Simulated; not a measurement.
This input for GdBi (zincblende structure) was spoiled on purpose:

```yaml
crystal:
  lattice:
    - [0.0, 3.5766487718, 3.5766487718]
    - [7.1532975436, 3.5766487718, 3.5766487718]
    - [7.1532975436, 7.1532975436, 0.0]
  atoms:
    - { symbol: Gd, position: [0.0, 0.0, 0.0], spin: 7.0 }
    - { symbol: Bi, position: [0.25, 0.25, 0.0] }
    - { symbol: Gd, position: [0.0, 0.0, 0.5], spin: -7.0 }
    - { symbol: Bi, position: [0.25, 0.25, 0.5] }
basis:
  ecutwfc: 420
  ecutrho_ratio: 4
kpoints:
  mp_grid: { grid: [1, 1, 1] }
hamiltonian:
  xc: pbe
  hubbard: { sites: [{ species: Gd, l: f, u_eff: 6.0 }] }
scf:
  occupations: { method: gaussian, width: 0.05 }
  max_iter: 50
output:
  forces: true
  stress: true
magnetization:
  spin_polarized: true
```

Launched as:
```sh
dft run input.yaml --threads 2 --pin off --max-ram 2662MiB --backend cpu --events-out ev --progress --plain --runs-dir out
```

What is wrong with it?

One k-point for a small cell. Against the sound input: kpoints.mp_grid.grid: [6, 6, 3] → [1, 1, 1] (the cap on iterations is only a precaution).

What the program printed:

SCF trace (energy estimate counted from the last row):
| iteration | ΔE (eV) | density residual (eV) | M (μB) |
| --- | --- | --- | --- |
| 1 | 0.717 | 3.89e0 | 0.000 |
| 2 | 1.212 | 1.66e0 | 0.000 |
| 3 | 0.338 | 2.41e-1 | 0.000 |
| 4 | 0.032 | 1.47e-2 | 0.000 |
| 5 | 0.014 | 6.91e-3 | 0.000 |
| 6 | 8.0e-04 | 6.79e-4 | 0.000 |
| 7 | 4.8e-05 | 3.19e-5 | 0.000 |
| 8 | 2.0e-06 | 1.55e-6 | 0.000 |
| 9 | 1.0e-06 | 8.07e-8 | 0.000 |
| 10 | 0.000 | 1.74e-8 | 0.000 |

```
SCF 1 converged in 10 iterations: F = -43457.334055 eV  dr2 = 1.74e-8
SCF converged after 10 iterations
Magnetization: 0.0000 μB (33.0000 up, 33.0000 down)
Absolute magnetization: 14.8652 μB (∫|ρ↑−ρ↓|, with the PAW one-centre terms)
Per-site moments (μB) at R_I (Å): [(7.15670, 1.27771), (0.00000, 1.27771), (-7.15670, 1.27771), (0.00000, 1.27771)]
Free energy (F): -43457.334055 eV
E sigma→0 (E₀):  -43457.334055 eV
Fermi energy:    7.350512 eV
--- Forces (eV/Å), atoms counted from 1 ---
  atom   1  Gd     0.00000000     0.00000000     0.00000000
  atom   2  Bi     0.00000000     0.00000000     0.00000000
  atom   3  Gd     0.00000000     0.00000000     0.00000000
  atom   4  Bi     0.00000000     0.00000000     0.00000000
--- Stress (GPa, compression-positive) ---
       -4.038103       0.000000       0.000000
        0.000000       2.258705       0.000000
        0.000000       0.000000       2.258705
  P = ⅓ Tr σ = 0.1598 GPa (1.598 kbar)
```

The run converged all the same, so nothing but a comparison shows the fault. Its energy lies 367 meV/atom from the sound one. It ran for 2 s on 2 threads of Intel(R) Xeon(R) Platinum 8488C (Sapphire Rapids), on a shared host, peak memory 0.45 GiB. The run before the change (PBE+U (U_eff = 6 eV on Gd 4f), 420 eV, 6×6×3 mesh) gave:

| run | P (GPa) | gap on the mesh (eV) | cell moment (μB) | largest force component (eV/Å) |
| --- | --- | --- | --- | --- |
| sound | 0.0 | 1.19 | 0.00 | 0.000 |
| spoiled | 0.2 | 1.41 | 0.00 | 0.000 |

The two runs also differ in their start: the sound one had the moments 7.85, 0.00, -7.85, 0.00 μB typed, and went on from the state of an earlier run.

This is a trial structure: such lanthanide and actinide compounds mostly take the rock-salt structure.

Of that run: The run wasn't fully tested for a lower electronic state.
